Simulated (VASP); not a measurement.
# Si15Ge (F-43m) in VASP: band structure with PBEsol

Aim: the band structure of Si15Ge with PBEsol.

All numbers are computed with VASP 6.6.1; they aren't measurements. Logs are shortened: lines on timing, memory, paths and dates and some standing lists are left out, and cuts for length are marked.

**1. Starting point**

Symmetry: F-43m, No. 216, cubic system. Conventional cell: a = 10.896 Å, b = 10.896 Å, c = 10.896 Å, α = 90.00°, β = 90.00°, γ = 90.00°. Around Ge (site symmetry -43m) lie 4 Si at 2.38 Å. Si (site symmetry 2mm) is surrounded by 4 Si at 2.35 to 2.36 Å. Around Si (site symmetry -43m) lie 4 Si at 2.36 Å. Si (site symmetry 3m) has 3 Si at 2.35 Å and 1 Ge at 2.38 Å as nearest neighbours. Si (site symmetry 3m) has 4 Si at 2.36 Å as nearest neighbours.

The cell was built by a generator and needn't be a form met in nature.

**2. Band structure, PBEsol**

File INCAR:

```
SYSTEM = Si15Ge
  PREC = Accurate
  ENCUT = 520
  EDIFF = 1E-6
  ISMEAR = 0
  SIGMA = 0.03
  LREAL = .FALSE.
  LASPH = .TRUE.
  NELM = 80
  ALGO = Normal
  ISIF = 2
  LWAVE = .FALSE.
  LCHARG = .FALSE.
  GGA = PS
  NBANDS = 51
  ICORELEVEL = 1
  KPAR = 4
```

File KPOINTS:

```
Automatic mesh
0
G
  6 6 6
  0 0 0
```

File POSCAR:

```
Si15Ge                                  
1.0
    0.0000000000      5.4481298672      5.4481298672
    5.4481298672      0.0000000000      5.4481298672
    5.4481298672      5.4481298672      0.0000000000
  Ge              Si            
     1    15
Direct
     0.3750000000000000    0.3750000000000000    0.3750000000000000
     0.3749854273839475    0.3749854273839475    0.8750145726160525
     0.3749854273839475    0.8750145726160525    0.3749854273839475
     0.3749854273839475    0.8750145726160525    0.8750145726160525
     0.8750145726160525    0.3749854273839475    0.3749854273839475
     0.8750145726160525    0.3749854273839475    0.8750145726160525
     0.8750145726160525    0.8750145726160525    0.3749854273839475
     0.8750000000000000    0.8750000000000000    0.8750000000000000
     0.2486740920224690    0.2486740920224690    0.2486740920224690
     0.2486740920224690    0.2486740920224690    0.7539777239325858
     0.2486740920224690    0.7539777239325858    0.2486740920224690
     0.2498661079022497    0.7500446306992501    0.7500446306992501
     0.7539777239325858    0.2486740920224690    0.2486740920224690
     0.7500446306992501    0.2498661079022497    0.7500446306992501
     0.7500446306992501    0.7500446306992501    0.2498661079022497
     0.7500446306992501    0.7500446306992501    0.7500446306992501
```

File KPOINTS_OPT:

```
explicit points
6
Reciprocal
 0.0000000000  0.0000000000  0.0000000000 1
 0.3750000000  0.3750000000  0.7500000000 1
 0.5000000000  0.5000000000  0.5000000000 1
 0.6250000000  0.2500000000  0.6250000000 1
 0.5000000000  0.2500000000  0.7500000000 1
 0.5000000000  0.0000000000  0.5000000000 1
```

Potentials or basis: VASP PAW PBE potentials, release 64 (Ge_d, Si).

Command:

```console
$ cat potpaw_PBE.64/Ge_d/POTCAR potpaw_PBE.64/Si/POTCAR > POTCAR
$ mpirun -np 4 vasp_std > vasp.out
```

OUTCAR:

```text
SYSTEM = Si15Ge
   PREC = Accurate
   ENCUT = 520
   EDIFF = 1E-6
   ISMEAR = 0
   LREAL = .FALSE.
   LASPH = .TRUE.
   NELM = 80
   ISIF = 2
   GGA = PS

 ion  position               nearest neighbor table
   1  0.375  0.375  0.375-  10 2.38  11 2.38  13 2.38   9 2.38
   2  0.375  0.375  0.875-   9 2.35  10 2.35  12 2.36  14 2.36
   3  0.375  0.875  0.375-   9 2.35  11 2.35  12 2.36  15 2.36
   4  0.375  0.875  0.875-  10 2.35  11 2.35  12 2.36  16 2.36
   5  0.875  0.375  0.375-   9 2.35  13 2.35  14 2.36  15 2.36
   6  0.875  0.375  0.875-  10 2.35  13 2.35  14 2.36  16 2.36
[... 8 lines left out ...]
  15  0.750  0.750  0.250-   8 2.36   5 2.36   7 2.36   3 2.36
  16  0.750  0.750  0.750-   8 2.36   6 2.36   7 2.36   4 2.36

  LATTYP: Found a face centered cubic cell.
 ALAT       =    10.8962597344

  Lattice vectors:

 A1 = (   0.0000000000,   5.4481298672,   5.4481298672)
 A2 = (   5.4481298672,   0.0000000000,   5.4481298672)
 A3 = (   5.4481298672,   5.4481298672,   0.0000000000)

Analysis of symmetry for initial positions (statically):
=====================================================================
 Subroutine PRICEL returns:
 Original cell was already a primitive cell.

 Routine SETGRP: Setting up the symmetry group for a
 face centered cubic supercell.

 Subroutine GETGRP returns: Found 24 space group operations
 (whereof  6 operations were pure point group operations)
 out of a pool of 48 trial point group operations.

The static configuration has the point symmetry C_3v.
 The point group associated with its full space group is T_d .

Analysis of symmetry for dynamics (positions and initial velocities):
=====================================================================
 Subroutine PRICEL returns:
 Original cell was already a primitive cell.

 Routine SETGRP: Setting up the symmetry group for a
 face centered cubic supercell.

 Subroutine GETGRP returns: Found 24 space group operations
 (whereof  6 operations were pure point group operations)
 out of a pool of 48 trial point group operations.

The dynamic configuration has the point symmetry C_3v.
 The point group associated with its full space group is T_d .

 Subroutine INISYM returns: Found 24 space group operations
 (whereof  6 operations are pure point group operations),
 and found     1 'primitive' translations

----------------------------------------------------------------------------------------

                                     Primitive cell

  volume of cell :     323.4241

  direct lattice vectors                    reciprocal lattice vectors
     0.000000000  5.448129867  5.448129867    -0.091774611  0.091774611  0.091774611
     5.448129867  0.000000000  5.448129867     0.091774611 -0.091774611  0.091774611
     5.448129867  5.448129867  0.000000000     0.091774611  0.091774611 -0.091774611

  length of vectors
     7.704819148  7.704819148  7.704819148     0.158958289  0.158958289  0.158958289

  position of ions in fractional coordinates (direct lattice)
     0.375000000  0.375000000  0.375000000
     0.374985427  0.374985427  0.875014573
     0.374985427  0.875014573  0.374985427
     0.374985427  0.875014573  0.875014573
     0.875014573  0.374985427  0.374985427
     0.875014573  0.374985427  0.875014573
[... 8 lines left out ...]
     0.750044631  0.750044631  0.249866108
     0.750044631  0.750044631  0.750044631

  ion indices of the primitive-cell ions
   primitive index   ion index
                 1           1
                 2           2
                 3           3
                 4           4
                 5           5
                 6           6
[... 8 lines left out ...]
                15          15
                16          16

----------------------------------------------------------------------------------------

 KPOINTS: Automatic mesh

Automatic generation of k-mesh.
 Grid dimensions read from file:
 generate k-points for:    6    6    6

 Generating k-lattice:

  Cartesian coordinates                     Fractional coordinates (reciprocal lattice)
    -0.015295769  0.015295769  0.015295769     0.166666667  0.000000000  0.000000000
     0.015295769 -0.015295769  0.015295769     0.000000000  0.166666667  0.000000000
     0.015295769  0.015295769 -0.015295769     0.000000000  0.000000000  0.166666667

  Length of vectors
     0.026493048  0.026493048  0.026493048

  Shift w.r.t. Gamma in fractional coordinates (k-lattice)
     0.000000000  0.000000000  0.000000000

 Subroutine IBZKPT returns following result:
 ===========================================

 Found     16 irreducible k-points:

 Following reciprocal coordinates:
            Coordinates               Weight
  0.000000  0.000000  0.000000      1.000000
  0.166667  0.000000  0.000000      8.000000
  0.333333  0.000000  0.000000      8.000000
  0.500000  0.000000  0.000000      4.000000
  0.166667  0.166667  0.000000      6.000000
  0.333333  0.166667  0.000000     24.000000
[... 8 lines left out ...]
 -0.333333  0.333333  0.166667     24.000000
 -0.333333  0.500000  0.166667     12.000000
   k-points           NKPTS =     16   k-points in BZ     NKDIM =     16   number of bands    NBANDS=     51
   number of dos      NEDOS =    301   number of ions     NIONS =     16
   total plane-waves  NPLWV = 216000
   dimension x,y,z NGX =    60 NGY =   60 NGZ =   60
   dimension x,y,z NGXF=   120 NGYF=  120 NGZF=  120
   ions per type =               1  15
   NGX,Y,Z   is equivalent  to a cutoff of  12.95, 12.95, 12.95 a.u.
   NGXF,Y,Z  is equivalent  to a cutoff of  25.89, 25.89, 25.89 a.u.
 SYSTEM =  Si15Ge
   PREC   = accura    normal or accurate (medium, high low for compatibility)
   ISTART =      0    job   : 0-new  1-cont  2-samecut
   ICHARG =      2    charge: 1-file 2-atom 10-const
   ISPIN  =      1    spin polarized calculation?
   LNONCOLLINEAR =      F non collinear calculations
   LSORBIT =      F    spin-orbit coupling
   LASPH  =      T    aspherical Exc in radial PAW
   ENCUT  =  520.0 eV  38.22 Ry    6.18 a.u.  14.33 14.33 14.33*2*pi/ulx,y,z
   NELM   =     80;   NELMIN=  2; NELMDL= -5     # of ELM steps
   EDIFF  = 0.1E-05   stopping-criterion for ELM
   LREAL  =      F    real-space projection
   EDIFFG = 0.1E-04   stopping-criterion for IOM
   NSW    =      0    number of steps for IOM
   IBRION =     -1    ionic relax: 0-MD 1-quasi-New 2-CG
   NFREE  =      0    steps in history (QN), initial steepest desc. (CG)
   ISIF   =      2    stress and relaxation
   ISYM   =      2    0-nonsym 1-usesym 2-fastsym
   POTIM  = 0.5000    time-step for ionic-motion
   TEBEG  =    0.0;   TEEND  =   0.0 temperature during run
   PSTRESS=    0.0 pullay stress
   NELECT =      74.0000    total number of electrons
   NUPDOWN=      -1.0000    fix difference up-down
   EMIN   =  10.00;   EMAX   =-10.00  energy-range for DOS
   EFERMI =   0.00;   METHOD = LEGACY
   ISMEAR =     0;   SIGMA  =   0.03  broadening in eV -4-tet -1-fermi 0-gaus
   EFERMI_NEDOS =   21; number of points for ismear=-14 and -15
   IALGO  =     38    algorithm
   IMIX   =      4    mixing-type and parameters
     AMIX     =   0.40;   BMIX     =  1.00
     AMIX_MAG =   1.60;   BMIX_MAG =  1.00
  volume/ion in A,a.u.               =      20.21       136.41
  Fermi-wavevector in a.u.,A,eV,Ry     =   1.001293  1.892170 13.641040  1.002588
  Thomas-Fermi vector in A             =   2.133706
   LORBIT       =      0    0 simple, 1 ext, 2 COOP (PROOUT), +10 PAW based schemes
   GGA     = PS    functional components
   LHFCALC =     F    Hartree Fock is set to
   AEXX    =    0.0000 exact exchange contribution
   IVDW    =     0    specifies the selected vdW correction
   LEPSILON=     F    determine dielectric tensor
   LRPA    =     F    only Hartree local field effects (RPA)
 non-spin polarized calculation
 Gauss-broadening in eV      SIGMA  =   0.03
  energy-cutoff  :      520.00
  volume of cell :      323.42
 maximum number of plane-waves:      8744
 NGX is ok and might be reduce to    60
   NGX = 29   NGY = 29   NGZ = 29

 number of electron      73.9999993 magnetization

 Free energy of the ion-electron system (eV)
  ---------------------------------------------------
  ext. energy  EPLUGINS =         0.00000000
  ---------------------------------------------------
  free energy    TOTEN  =       -91.09810043 eV

  energy without entropy =      -91.09810043  energy(sigma->0) =      -91.09810043

 the core state eigenenergies are
   1-  1s -10948.8224  2s  -1360.6744  2p  -1187.5337  3s   -157.5207  3p   -104.6476

   2-  1s  -1774.0710  2s   -128.0771  2p    -84.1011
   3-  1s  -1774.0710  2s   -128.0771  2p    -84.1011
   4-  1s  -1774.0710  2s   -128.0771  2p    -84.1011
   5-  1s  -1774.0710  2s   -128.0771  2p    -84.1011
   6-  1s  -1774.0710  2s   -128.0771  2p    -84.1011
   7-  1s  -1774.0710  2s   -128.0771  2p    -84.1011
   8-  1s  -1774.1027  2s   -128.1019  2p    -84.1264
   9-  1s  -1774.1072  2s   -128.1057  2p    -84.1303
  10-  1s  -1774.1072  2s   -128.1057  2p    -84.1303
  11-  1s  -1774.1072  2s   -128.1057  2p    -84.1303
  12-  1s  -1774.1135  2s   -128.1100  2p    -84.1346
  13-  1s  -1774.1072  2s   -128.1057  2p    -84.1303
  14-  1s  -1774.1135  2s   -128.1100  2p    -84.1346
  15-  1s  -1774.1135  2s   -128.1100  2p    -84.1346
  16-  1s  -1774.1135  2s   -128.1100  2p    -84.1346

 E-fermi :   5.8724     XC(G=0):  -9.5897

 val. band max:        5.7099756049   @ k =   0.0000   0.0000   0.0000
 cond. band min:       6.1159111980   @ k =   0.0000   0.0000   0.0000
 fundamental gap:      0.4059355931
 Fermi energy:         5.8724308664

 k-point     1 :       0.0000    0.0000    0.0000
  band No.  band energies     occupation
      1     -18.3661      2.00000
      2     -18.3661      2.00000
      3     -18.3661      2.00000
      4     -18.3392      2.00000
      5     -18.3392      2.00000
      6      -6.3338      2.00000
[... 41 lines left out ...]
     48       8.2221      0.00000
     49       8.2221      0.00000
[... 778 lines left out ...]
     48       9.1536      0.00000
     49       9.1613      0.00000
 [bands above 49 left out]

------------------------ aborting loop because EDIFF is reached ----------------------------------------

  FORCE on cell =-STRESS in cart. coord.  units (eV):
  Direction    XX          YY          ZZ          XY          YZ          ZX
  --------------------------------------------------------------------------------------
  -------------------------------------------------------------------------------------
  Total        0.0006378      0.0006378      0.0006378     -0.0000000     -0.0000000      0.0000000
  in kB        0.0031598      0.0031598      0.0031598     -0.0000000     -0.0000000      0.0000000
  external PRESSURE =       0.0031598 kB  Pullay stress =       0.0000000 kB

 VOLUME and BASIS-vectors are now :
 -----------------------------------------------------------------------------
  energy-cutoff  :      520.00
  volume of cell :      323.42
      direct lattice vectors                 reciprocal lattice vectors
     0.000000000  5.448129867  5.448129867    -0.091774611  0.091774611  0.091774611
     5.448129867  0.000000000  5.448129867     0.091774611 -0.091774611  0.091774611
     5.448129867  5.448129867  0.000000000     0.091774611  0.091774611 -0.091774611

 POSITION                                       TOTAL-FORCE (eV/Angst)
 -----------------------------------------------------------------------------------
      4.08610      4.08610      4.08610        -0.000000      0.000000      0.000000
      6.81016      6.81016      4.08594        -0.000000      0.000000      0.004017
      6.81016      4.08594      6.81016        -0.000000      0.004017     -0.000000
      9.53439      6.81016      6.81016        -0.004017      0.000000     -0.000000
      4.08594      6.81016      6.81016         0.004017      0.000000     -0.000000
      6.81016      9.53439      6.81016        -0.000000     -0.004017     -0.000000
[... 8 lines left out ...]
      5.44764      5.44764      8.17268        -0.001581     -0.001581      0.001581
      8.17268      8.17268      8.17268         0.001581      0.001581      0.001581
 -----------------------------------------------------------------------------------
    total drift:                               -0.000001     -0.000001     -0.000001

  FREE ENERGIE OF THE ION-ELECTRON SYSTEM (eV)
  ---------------------------------------------------
  free  energy   TOTEN  =       -91.0981004301 eV

  energy  without entropy=      -91.0981004301  energy(sigma->0) =      -91.09810043
```

Run time: 1.8 min. Hardware: 4 MPI ranks of Intel Xeon 6975P-C (Granite Rapids), shared host; peak memory 0.67 GiB.

What came out:

- Free energy: -91.0981 eV
- Pressure: 0.0 GPa
- Largest force: 0.004 eV/Å
- Band gap on the k mesh: 0.41 eV, direct
- Band gap along the path: 0.41 eV, direct

Forces on the atoms (eV/Å):
```
Ge   0.000  0.000  0.000
Si   0.000  0.000  0.004
Si   0.000  0.004  0.000
Si  -0.004  0.000  0.000
Si   0.004  0.000  0.000
Si   0.000 -0.004  0.000
Si   0.000  0.000 -0.004
Si   0.000  0.000  0.000
Si   0.000  0.000  0.000
Si   0.000  0.000  0.000
Si   0.000  0.000  0.000
Si   0.002 -0.002 -0.002
Si   0.000  0.000  0.000
Si  -0.002  0.002 -0.002
Si  -0.002 -0.002  0.002
Si   0.002  0.002  0.002
```

Levels at points of the mesh, in eV from the valence-band top:
| k point | band 33 | band 34 | band 35 | band 36 | band 37 | band 38 | band 39 | band 40 | band 41 | band 42 |
| --- | --- | --- | --- | --- | --- | --- | --- | --- | --- | --- |
| (0.00, 0.00, 0.00) | -1.16 | -1.16 | 0.00 | 0.00 | 0.00 | 0.41 | 0.62 | 0.62 | 0.62 | 0.65 |
| (0.50, 0.00, 0.00) | -2.20 | -0.81 | -0.81 | -0.73 | -0.73 | 1.32 | 1.36 | 1.37 | 1.37 | 1.53 |
| (0.50, 0.50, 0.00) | -1.89 | -1.41 | -1.35 | -1.31 | -1.31 | 0.98 | 1.06 | 2.30 | 2.30 | 2.33 |

Core levels (eV, on the scale of the bands):
| atom | levels |
| --- | --- |
| 1 Ge | 1s -10948.8, 2s -1360.7, 2p -1187.5, 3s -157.5, 3p -104.6 |
| 2 Si | 1s -1774.1, 2s -128.1, 2p -84.1 |
| 3 Si | 1s -1774.1, 2s -128.1, 2p -84.1 |
| 4 Si | 1s -1774.1, 2s -128.1, 2p -84.1 |
| 5 Si | 1s -1774.1, 2s -128.1, 2p -84.1 |
| 6 Si | 1s -1774.1, 2s -128.1, 2p -84.1 |

Caveat: the PAW data sets were made with another functional, which shifts forces and pressure a little. PBEsol gaps usually lie below the measured ones, often by a third to a half.
